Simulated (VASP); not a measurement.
Crystal: BiSe.

```xyz
2
Lattice="3.4769 0.0000 0.0000 0.0000 3.4769 0.0000 0.0000 0.0000 3.4769" Properties=species:S:1:pos:R:3 pbc="T T T"
Bi    0.0000    0.0000    0.0000
Se    1.7385    1.7385    1.7385
```

The cell was built by a generator and needn't be a form met in nature.

- Program: VASP 6.6.1
- Task: relaxation of cell and atoms
- Functional: PBE
- Potentials or basis: VASP PAW PBE potentials, release 64 (Bi_d, Se)
- Cutoff: 600 eV
- k mesh: 8 × 8 × 8
- Occupations: gaussian, width 0.03 eV
- Spin: no spin polarisation

At the start: pressure 20.6 GPa; volume 21.02 Å³/atom.

Task: Where does the relaxation end?

Result: Over 18 steps the energy falls by 243.6 meV/atom and the volume is 25.53 Å³/atom (+21.5 %); space group Pm-3m (No. 221, to 0.05 Å).

Step by step:
```
step  energy change (eV)  largest force (eV/Å)  pressure (GPa)  volume (Å³)
   1              0.0000                0.0000           20.56        42.03
   2             -0.2205                0.0000           -7.30        60.67
   3             -0.4872                0.0000           -0.17        51.22
   4             -0.4872                0.0000            0.10        51.02
   5             -0.4872                0.0000            0.10        51.03
   6             -0.4872                0.0000            0.10        51.03
   7             -0.4872                0.0000            0.09        51.03
   8             -0.4872                0.0000            0.09        51.03
   9             -0.4872                0.0000            0.09        51.03
  10             -0.4872                0.0000            0.09        51.03
  11             -0.4872                0.0000            0.09        51.03
  12             -0.4872                0.0000            0.09        51.03
  13             -0.4872                0.0000            0.09        51.03
  14             -0.4872                0.0000            0.09        51.03
  15             -0.4873                0.0000            0.10        51.03
  16             -0.4873                0.0000            0.08        51.04
  17             -0.4873                0.0000            0.07        51.04
  18             -0.4873                0.0000            0.06        51.06
```

Final structure:
```
Bi Se
1.0
     3.70993    0.00000    0.00000
     0.00000    3.70993    0.00000
     0.00000    0.00000    3.70993
Bi Se
1 1
Direct
  0.00000 0.00000 0.00000
  0.50000 0.50000 0.50000
```

Caveat: the volume moved by over 15 % at a fixed basis, so the end points are rough.

Run time: the PBE cell relaxation behind this (2 atoms in its input) needed 1.9 min (wall time) on one MPI rank of AMD EPYC 7R13 (Zen 3). Launch command: `mpirun -np 1 vasp_std > vasp.out`. The host was shared, so the time is rough.
